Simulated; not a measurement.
# KYS2: single points about a listed cell

Computed with an electronic-structure code (DFT PBE, scalar-relativistic, plane waves, PAW, unless a step's input says otherwise).

**1. Starting point**

It takes space group R-3m (No. 166, trigonal). Conventional cell: a = 4.022 Å, b = 4.022 Å, c = 21.884 Å, α = 90.00°, β = 90.00°, γ = 120.00°. Around K (site symmetry -3m) lie 6 S at 3.17 Å. Y (site symmetry -3m) has 6 S at 2.76 Å as nearest neighbours. S (site symmetry 3m) is surrounded by 3 Y at 2.76 Å and 3 K at 3.17 Å.

Structure file:

```
K Y S
1.0
     2.01080    1.16094    7.29467
    -2.01080    1.16094    7.29467
     0.00000   -2.32187    7.29467
K Y S
1 1 2
Cartesian
  0.0000 0.0000 0.0000
  0.0000 0.0000 10.9420
  0.0000 0.0000 5.1305
  0.0000 0.0000 16.7535
```

The structure comes from the Crystallography Open Database.

**2. A distortion that keeps the symmetry**

The change: strain xx, yy, zz, yz, xz, xy = +3.7, +3.7, +6.7, +0.0, +0.0, +0.0 %; atoms moved by 0.03 Å root mean square, at most 0.04 Å.

Contents of input.yaml:

```yaml
crystal:
  lattice:
    - [2.0859440982, 1.2043203866, 7.7861119179]
    - [-2.0859440982, 1.2043203866, 7.7861119179]
    - [0.0, -2.4086407732, 7.7861119179]
  atoms:
    - { symbol: K, position: [0.0, 0.0, 0.0] }
    - { symbol: "Y", position: [0.5, 0.5, 0.5] }
    - { symbol: S, position: [0.2363786944, 0.2363786944, 0.2363786944] }
    - { symbol: S, position: [0.7636213056, 0.7636213056, 0.7636213056] }
basis:
  ecutwfc: 420
kpoints:
  mp_grid: { grid: [9, 9, 9] }
hamiltonian:
  xc: pbe
scf:
  occupations: { method: gaussian, width: 0.02 }
output:
  forces: true
  stress: true
  eigenvalues: true
```

Q: Estimate wall time and peak memory on 1 thread of an Arm CPU, shared host.

About 9.4 s, with a peak of 0.46 GiB.
